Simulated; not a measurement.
Defects and dopants in LaTl3

Calculated with a plane-wave PAW code (scalar-relativistic, PAW set soft_2), not measured. The host crystal, relaxed (Kohn–Sham gap 0.00 eV):

```
CELL_PARAMETERS angstrom
4.79667 0.00000 0.00000
0.00000 4.79667 0.00000
0.00000 0.00000 4.79667
ATOMIC_POSITIONS crystal
La 0.00000 0.00000 0.00000
Tl 0.00000 0.50000 0.50000
Tl 0.50000 0.50000 0.00000
Tl 0.50000 0.00000 0.50000
```

Atoms are relaxed in small periodic supercells at the host's cell. Formation energies are those of the neutral defect, with atoms from and to the elements' standard states and no corrections; they are left out where an element with a U changes, an open 4f shell is known to end too high at times, atoms moved far or the cell holds a carrier in a band. Distances are those to the atoms of the nearest element, out to 1.25 times the shortest (mean and range); atoms of other elements can lie among them. They are left out where the atom moved off its site or the cell is too small to hold the shell. Moments under 0.05 μB aren't shown.

| defect | method | host atoms | formation energy (eV) | nearest element, host → defect (Å) | notes |
| --- | --- | --- | --- | --- | --- |
| La on a Tl site + Tl on a La site | PBEsol | 32 | 0.82 | – | – |
| Al on a Tl site | PBEsol | 32 | 0.20 | 8 Tl: 3.39 → 3.29 (3.24 to 3.33) | – |
| In on a La site | PBEsol | 32 | 1.83 | 12 Tl: 3.39 → 3.33 | – |
| La vacancy | PBEsol | 32 | – | 12 Tl: 3.39 → 3.29 (3.28 to 3.30) | a |

Notes: a, most atoms moved far, the host may distort by itself.

Among the PBEsol rows the formation energy rises in the order Al on a Tl site (0.20), La on a Tl site + Tl on a La site (0.82), In on a La site (1.83).

Caveats: one start alone; small cells.

Wall time of the runs, where recorded: PBEsol cell relaxation (4 runs, 4 atoms), 1.1 to 3.3 s each; PBEsol single point (4 runs, 32 atoms), 1.3 to 3.4 s each; PBEsol relaxation (4 runs, 31 to 32 atoms), 47 s to 4 min each. They ran on 8 threads of various AMD EPYC and Arm Neoverse processors. The times give a sense of scale, and aren't a controlled comparison. The machines were shared, so the times are rough. The program was a development build.
